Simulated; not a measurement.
Input

```yaml
crystal:
  lattice:
    - [2.4559134673, 0.0, 0.0]
    - [-1.2279567337, 2.1268834522, 0.0]
    - [0.0, 0.0, 7.0106268084]
  atoms:
    - { symbol: C, position: [1.0, 1.0, 0.25] }
    - { symbol: C, position: [0.0, 0.0, 0.75] }
    - { symbol: C, position: [0.3333333333, 0.6666666667, 0.25] }
    - { symbol: C, position: [0.6666666667, 0.3333333333, 0.75] }
hamiltonian:
  xc: r2scanh
  pseudopotentials:
    kind: paw
    paw:
      C: "pseudopotentials/C.paw"
basis:
  ecutwfc: 500
  fft_grid_basis: typed
kpoints:
  mp_grid: { grid: [8, 8, 3], shift: [0, 0, 0] }
magnetization:
  spin_polarized: false
scf:
  occupations: { method: fermi_dirac, width: 0.1 }
```

Terminal output

```
Engine: dft, x86_64-unknown-linux-gnu
Pseudopotentials: kind: paw
Pseudopotential: C, paw, valence charge 4, recommended cutoff 500 eV (meta_gga) 
Functional definition: r2SCANh
  parameter a = 0.1
  parameter k0 = 0.174
  parameter k1 = 0.065
  parameter a1 = 4.9479
  exchange = (1 - a)*r2scan_x(k0 = k0, k1 = k1, a1 = a1) + a*exact_x
  correlation = r2scan_c
Crystal: 4 atoms, lattice volume = 36.620 Å³
Basis set: ecut = 500 eV, 943 PW (Γ), exchange–correlation on 72×72×216 points (64 copies of the dense FFT grid, shifted against one another)
Bands: 12, of which v1, the nominal top of the filled ones, is band 8 counted from 1 (7 counted from 0)
Symmetry: 24 space group operations
Space group: P63/mmc (ITA 194), of the structure as read, at distance tolerance 3.3e-5 Å
k-points: 20 of 192
Non-local potential: C, projectors of the file, l = 0: 2, l = 1: 2, l = 2: 1
PAW form: soft (Blöchl's): semilocal exchange-correlation on the pseudo side does not see the compensation charge
PAW frozen core: C, regenerated for the run's functional, and the local potential with it (the file was generated under x = pbe(κ = 0.804, μ = 0.2195149727645171), c = pbe(β = 0.06672455060314922))
PAW one-centre angular grid: C, 302 points (default); XC on 239 of its mesh's 2573 points in the sphere
Initial density: superposition of atomic densities (neutral atoms: chi_scale 0, normalization atom), corrected by the library's trained network
Initial wavefunctions: pseudopotential atomic-orbital guess
Functional: x = r2scan, c = r2scan; τ floored in thin density (d = 2e-4 eV/Å³), warm-up for x = 0.9 r2scan + 0.1 exact, c = r2scan; τ floored in thin density (d = 2e-4 eV/Å³)
SCF iter   1: F=—  HF=-1006.598719 eV  |F-HF|=—  |Δ(HF+E_count)|=         —  Δρ=7.39e-3  dr2=5.65e-3  dr2_τ=8.24e-1  ethr=1.77e-3  ⟨swp⟩=9.7  Hψ=1260  notcnv=0
SCF iter   2: F=—  HF=-1006.674651 eV  |F-HF|=—  |Δ(HF+E_count)|=   7.59e-2  Δρ=4.65e-3  dr2=2.30e-3  dr2_τ=1.30e-4  ethr=3.53e-5  ⟨swp⟩=3.0  Hψ=641  notcnv=0  defer=1
SCF iter   3: F=—  HF=-1006.674972 eV  |F-HF|=—  |Δ(HF+E_count)|=   3.21e-4  Δρ=1.87e-3  dr2=6.29e-4  dr2_τ=7.17e-5  ethr=1.44e-5  ⟨swp⟩=3.0  Hψ=465  notcnv=0  defer=1
SCF iter   4: F=-1006.674862 eV  HF=-1006.674886 eV  |F-HF|=2.43e-5  |Δ(HF+E_count)|=   8.53e-5  Δρ=7.36e-4  dr2=9.22e-5  dr2_τ=3.99e-6  ethr=3.93e-6  ⟨swp⟩=2.0  Hψ=404  notcnv=0
SCF 1 stopped early in 4 iterations: F = -1006.674862 eV  dr2 = 9.22e-5
Initial density: handed on by an earlier stage of this run
Initial wavefunctions: those handed on with the density
Functional: x = 0.9 r2scan + 0.1 exact, c = r2scan; τ floored in thin density (d = 2e-4 eV/Å³)
Frozen-core exchange: fock
SCF iter   1: F=—  HF=-1006.445079 eV  |F-HF|=—  |Δ(HF+E_count)|=         —  Δρ=1.26e-3  dr2=4.04e-4  dr2_τ=9.56e-5  ethr=5.76e-6  ⟨swp⟩=6.8  Hψ=1014  notcnv=0
iter 2 solved again at ethr=1.71e-7 eV; its pass at ethr=2.30e-6 eV (dr2=2.73e-5 eV) is discarded
SCF iter   2: F=—  HF=-1006.444934 eV  |F-HF|=—  |Δ(HF+E_count)|=   1.45e-4  Δρ=4.84e-4  dr2=3.21e-5  dr2_τ=4.31e-6  ethr=1.71e-7  ⟨swp⟩=2.0  Hψ=833  notcnv=0
SCF iter   3: F=—  HF=-1006.445156 eV  |F-HF|=—  |Δ(HF+E_count)|=   2.22e-4  Δρ=2.33e-4  dr2=9.81e-6  dr2_τ=6.93e-7  ethr=1.70e-7  ⟨swp⟩=3.1  Hψ=561  notcnv=0
SCF iter   4: F=—  HF=-1006.445155 eV  |F-HF|=—  |Δ(HF+E_count)|=   1.23e-6  Δρ=7.23e-5  dr2=8.53e-7  dr2_τ=2.22e-8  ethr=6.12e-8  ⟨swp⟩=2.4  Hψ=419  notcnv=0  defer=5
SCF iter   5: F=-1006.445155 eV  HF=-1006.445155 eV  |F-HF|=1.16e-9  |Δ(HF+E_count)|=   2.93e-8  Δρ=8.31e-6  dr2=3.66e-8  dr2_τ=2.59e-9  ethr=5.17e-9  ⟨swp⟩=3.6  Hψ=571  notcnv=0  defer=9
SCF 2 converged in 5 iterations: F = -1006.445155 eV  dr2 = 3.66e-8
hybrid outer 1: dexx = +1.829e-4 eV, tail = 1.89e-7 eV
Frozen-core exchange: fock
SCF iter   1: F=—  HF=-1006.445157 eV  |F-HF|=—  |Δ(HF+E_count)|=         —  Δρ=9.36e-6  dr2=1.03e-8  dr2_τ=2.88e-9  ethr=6.25e-9  ⟨swp⟩=7.4  Hψ=792  notcnv=0
iter 2 solved again at ethr=3.22e-12 eV; its pass at ethr=6.42e-11 eV (dr2=5.16e-10 eV) is discarded
SCF iter   2: F=-1006.445157 eV  HF=-1006.445157 eV  |F-HF|=1.04e-10  |Δ(HF+E_count)|=   6.12e-9  Δρ=1.83e-6  dr2=6.04e-10  dr2_τ=4.61e-11  ethr=3.22e-12  ⟨swp⟩=2.5  Hψ=916  notcnv=0
SCF 3 converged in 2 iterations: F = -1006.445157 eV  dr2 = 6.04e-10
hybrid outer 2: dexx = +3.224e-9 eV, tail = 1.38e-9 eV, Δε = 1.51e-4 eV (about 1.29e-5 eV left of the loop's levels)
hybrid SCF converged: 2 outer / 7 inner (+4 warm-up), last move |dexx| = 3.22e-9 eV, tail = 1.38e-9 eV
Stability not checked: this state was not tested for a lower state beside it, because the functional holds exact exchange (a hybrid, or Hartree-Fock), whose exchange loop this test does not read (fock_operator; see scf.lower_state_search)
Free energy (F): -1006.445157 eV
Frozen-core exchange: fock
Harris-Foulkes:  -1006.445157 eV  (|F-HF|=1.04e-10)
Internal energy: -1006.445152 eV  (E = F + TS)
E sigma→0 (E₀):  -1006.445154 eV
Entropy (-TS):   -0.000005 eV (-0.001 meV/atom)
Fermi energy:    6.566108 eV
--- Per-component energies (eV) ---
  E_band       = -62.182470
  E_kinetic    = 363.134681
  E_local      = -656.400161  (includes V_loc(G=0)·N_el)
  E_nonlocal   = 107.285443
  E_hartree    = 203.943528
  E_xc         = -171.812451
  E_vxc        = -236.354214  (∫ρ·V_xc dr)
  E_exx        = -17.045932  (= α·E_x^exact, valence–valence)
  E_paw        = -403.154976  (= ΣΔE_a)
  E_vpaw       = -26.092614  (= ΣTr[D̂ρ^β])
  E_aug_tail   = 0.000021  (compensation charges beyond the density's cutoff)
  E_vtau       = 12.449397  (kinetic-family band-sum trace: ∫τ·v_τ [+ j·A + Jᵃ·Aᵃ] dr)
  E_ewald      = -432.280054
  E_core_change = -0.115251  (= ΣΔE_core)
  E_smearing   = -0.000005  (= −TS)
  E_closure    = 0.000000  (closes the sum)
  Σ components = -1006.445157   (vs F -1006.445157, Δ=0.00e0)
--- Band table (eV; the first three rows and the last of 20) ---
  k-point 0: bands = ["-15.4130", "-15.1975", "-2.9793", "-1.3059", "2.7916", "2.7916", "2.8040", "2.8040", "10.8087"]
  k-point 1: bands = ["-15.3610", "-15.2533", "-2.6113", "-1.7842", "2.7947", "2.7947", "2.8009", "2.8009", "11.9978"]
  k-point 2: bands = ["-15.0085", "-14.7979", "-2.4829", "-0.8334", "1.2553", "1.2885", "2.0174", "2.0412", "11.2889"]
  k-point 19: bands = ["-8.6072", "-8.5707", "-7.5606", "-7.5463", "-4.5145", "-4.4801", "5.0801", "5.3769", "7.7446"]
  guard bands above this table: 3 of the run's 12 bands. The solve was not asked for them (output.publish_guard_bands: true or output.eigenvalues: true publishes all)
```

Time and hardware: the run behind this (4 atoms in its input) took 6.9 s (wall time) on 4 threads (processor not recorded). The program was a development build.
